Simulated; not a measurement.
MgBr₂ (fluorite) (r2SCAN geometry), in the program:

Space group Fm-3m (No. 225). a = 6.803 Å, b = 6.803 Å, c = 6.803 Å, α = 90.00°, β = 90.00°, γ = 90.00°
```
atom  site  symmetry       x       y       z
  Mg    4a      m-3m  0.0000  0.0000  0.0000
  Br    8c      -43m  0.2500  0.7500  0.7500
```

G0W0@PBE with 296 empty bands, a screening cutoff of 140 eV and a 4×4×4 mesh (PAW, contour deformation) gives 3.433 eV over the mesh points, from a PBE gap of 1.776 eV; it sums over 308 bands with 307 plane waves in the screening and a wave cutoff of 420 eV. G0W0 values are finite-basis, finite-mesh values. (Calculated; spin-unpolarised; the phase may be known or hypothetical.)

Task: Estimate the gap with empty bands 543, screening cutoff 210 eV.

Result: 3.533 eV (+0.100 eV), from a Kohn-Sham gap of 1.776 eV.

Task: Another run gave a Kohn-Sham gap of 1.768 eV and a G0W0 gap of 3.335 eV, summing over 308 bands with 307 plane waves in the screening and a wave cutoff of 1143 eV. What was changed?

Result: Potentials of the kind norm-conserving. The wave cutoff gives it away.

The runs are scalar-relativistic, without spin-orbit coupling.

Run times: 3 timed runs behind this (inputs of 3 atoms) needed 32 s to 2.6 min of wall time each, on 2 threads (processor not recorded). Launch command: `dft run input.yaml --threads 2 --pin off --max-ram 3686MiB --backend cpu --events-out ev --progress --plain --runs-dir out`. The program was a development build.
